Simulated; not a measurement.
What does this script print? It uses an electronic-structure code, Python API.

Script `y3ga_prototypes.py`:
```python
# -*- coding: utf-8 -*-
"""Structural preference of Y3Ga among simple prototypes."""

import csv

import dft as az
import numpy as np
import spglib

params = {
    "cutoff_ev": 500,
    "k_spacing": 0.33,
    "filling": "fermi_dirac",
    "width_ev": 0.05,
}


def cu3au(a_site, b_site, a):
    return (
        az.Lattice.cubic(a)
        .space_group(221)
        .atom(a_site, [0, 0, 0])
        .atom(b_site, [0, 0.5, 0.5])
    )


def reo3(a_site, b_site, a):
    return (
        az.Lattice.cubic(a)
        .space_group(221)
        .atom(a_site, [0, 0, 0])
        .atom(b_site, [0.5, 0, 0])
    )


def fe3al(a_site, b_site, a):
    return (
        az.Lattice.fcc(a)
        .space_group(225)
        .atom(a_site, [0, 0, 0])
        .atom(b_site, [0.5, 0.5, 0.5])
        .atom(b_site, [0.25, 0.25, 0.25])
        .primitive()
    )


def compute(name, crystal):
    calc = (
        crystal.calculation()
        .functional(az.Functional.LDA)
        .basis(params["cutoff_ev"])
        .kpoints(spacing=params["k_spacing"])
        .occupations(params["filling"], width=params["width_ev"])
        .stress()
        .band_table()
    )
    calc = calc.relax(force_tolerance=0.02, max_steps=60, cell=True)
    return calc.run(threads=1, backend="cpu")


def volume_per_atom(outcome):
    return abs(np.linalg.det(outcome.lattice.cell_ang)) / len(outcome.lattice.sites)


def pressure_gpa(outcome):
    return float(np.trace(outcome.report["stress_gpa"]) / 3)


def space_group(outcome):
    sites = outcome.report["lattice"]["sites"]
    kinds = sorted({site["symbol"] for site in sites})
    cell = (outcome.lattice.cell_ang, [site["position_frac"] for site in sites], [kinds.index(site["symbol"]) for site in sites])
    return spglib.get_spacegroup(cell, symprec=0.01)

# a is a first guess in angstrom
phases = {}
phases["Cu3Au"] = cu3au("Ga", "Y", 4.76)
phases["ReO3"] = reo3("Ga", "Y", 5.19)
phases["Fe3Al"] = fe3al("Ga", "Y", 7.55)

done = {}
for name, crystal in phases.items():
    try:
        done[name] = compute(name, crystal)
    except az.NonConvergedError as error:
        print(name, "did not converge:", str(error)[:120])

energy = {name: o.report["energy_sigma0_ev"] / len(o.lattice.sites) for name, o in done.items()}
lowest = min(energy.values())
rows = [(name, len(o.lattice.sites), 1000 * (energy[name] - lowest), volume_per_atom(o), pressure_gpa(o), space_group(o)) for name, o in done.items()]
rows.sort(key=lambda row: row[2])
with open("prototypes.csv", "w", newline="") as handle:
    writer = csv.writer(handle)
    writer.writerow(["phase", "atoms", "dE (meV/atom)", "V (A^3/atom)", "P (GPa)", "space group"])
    writer.writerows([round(v, 4) if isinstance(v, float) else v for v in row] for row in rows)
print(open("prototypes.csv").read())
print("lowest in energy:", rows[0][0])
```

```console
$ python y3ga_prototypes.py
phase,atoms,dE (meV/atom),V (A^3/atom),P (GPa),space group
Cu3Au,4,0.0,24.4787,-0.0102,Pm-3m (221)
Fe3Al,4,182.96,24.5123,-0.0044,Fm-3m (225)
ReO3,4,829.9777,39.8707,0.0029,Pm-3m (221)

lowest in energy: Cu3Au
```

Reading the output:
- For the metals among these phases the mesh is modest: differences between phases can be off by up to 40 meV an atom.
- Pressure is positive in compression.
- The cells are built on prototypes, so most aren't the phase found in nature. Rows bear the name of their start, and a relaxation keeps or raises the symmetry. Differences under about 40 meV an atom lie within the error of mesh and functional.
- Wall time of the script: 36 s on 1 thread of Arm Neoverse V2, on a shared host, peak memory 0.48 GiB.

(A comment or docstring line of the script was reworded after the run, the code is as it ran; lines on the test bed's own set-up are left out of the output.)
